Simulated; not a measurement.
Method: DFT PBE, scalar-relativistic, plane waves, PAW. All cells share a 420 eV cutoff and Γ-centred k meshes spaced at most about 0.3 Å⁻¹ (about 0.25 or finer for metals, 2π included). No spin polarisation.

These are static total energies at zero pressure.

Two relaxed structures of Zr₄F:

1. Space group I4/mmm (No. 139), tetragonal, a = 6.172 Å, c = 5.915 Å. Around Zr lie 1 F at 2.22 Å and 6 Zr at 2.96–3.14 Å; F has 4 Zr at 2.22 Å.

2. Space group Im-3m (No. 229), cubic, a = 5.965 Å. Zr has 2 F at 2.58 Å and 6 Zr at 2.98 Å; F has 8 Zr at 2.58 Å.

**Question.** Which would you expect to be lower, and how large is the difference?

**Answer.** Cell 1 is lower, by 116 meV/atom. Cell 1 has space group I4/mmm (No. 139), 22.5 Å³/atom and no gap on its mesh; cell 2 has space group Im-3m (No. 229), 21.2 Å³/atom and no gap. Counting Zr atoms around F (those within 1.25 times the shortest such distance or 1.15 times the sum of covalent radii, 1.27 where that leaves under three), cell 1 has F 4 and cell 2 has F 8. The lower one is the more open, so pressure narrows the difference. Even the lower one lies +0.08 eV/atom against the reference forms of the elements (uncorrected), a margin that errors in the energy of the gaseous reference can exceed. Both come from invented guesses.

A magnetic state wasn't ruled out in cells without spin, among them I4/mmm, Im-3m. Cells relaxed within their symmetry can be saddle points.
